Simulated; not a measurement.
Relaxing ytterbium (bcc)

Level of theory: DFT, revPBE, plane waves (420 eV) with PAW, scalar-relativistic. The PAW files were generated under PBE, with cores re-solved for the functional.

k-point mesh 10×10×10, Fermi-Dirac smearing 0.1 eV, no spin polarisation. Cell and atoms relax.

Starting structure:

```
Yb
1.0
    -2.17720    2.17720    2.17720
     2.17720   -2.17720    2.17720
     2.17720    2.17720   -2.17720
Yb
1
Direct
  0.00000 0.00000 0.00000
```

Question: The pressure at the start is -1.6 GPa. By how much does the volume change?

Answer: From 41.28 to 36.88 Å³ per atom, -10.7 %. The final cell has a = 4.194 Å.

Question: How much energy does the relaxation gain?

Answer: 23.7 meV per atom.

Path of the relaxation (the plane waves are chosen anew near the end, which can shift the energy a little):

```csv
step,E − E(final) (meV/atom),V (Å³/atom),P (GPa),max force (eV/Å)
0,23.74,41.281,-1.55,0.000
1,10.26,39.714,-1.10,0.000
2,-0.59,36.343,0.27,0.000
3,-0.89,36.884,0.01,0.000
4,0.00,36.884,-0.02,0.000
```

The revPBE relaxation behind this needed 4.3 s of wall time on 2 threads (processor not recorded). The program was a development build.
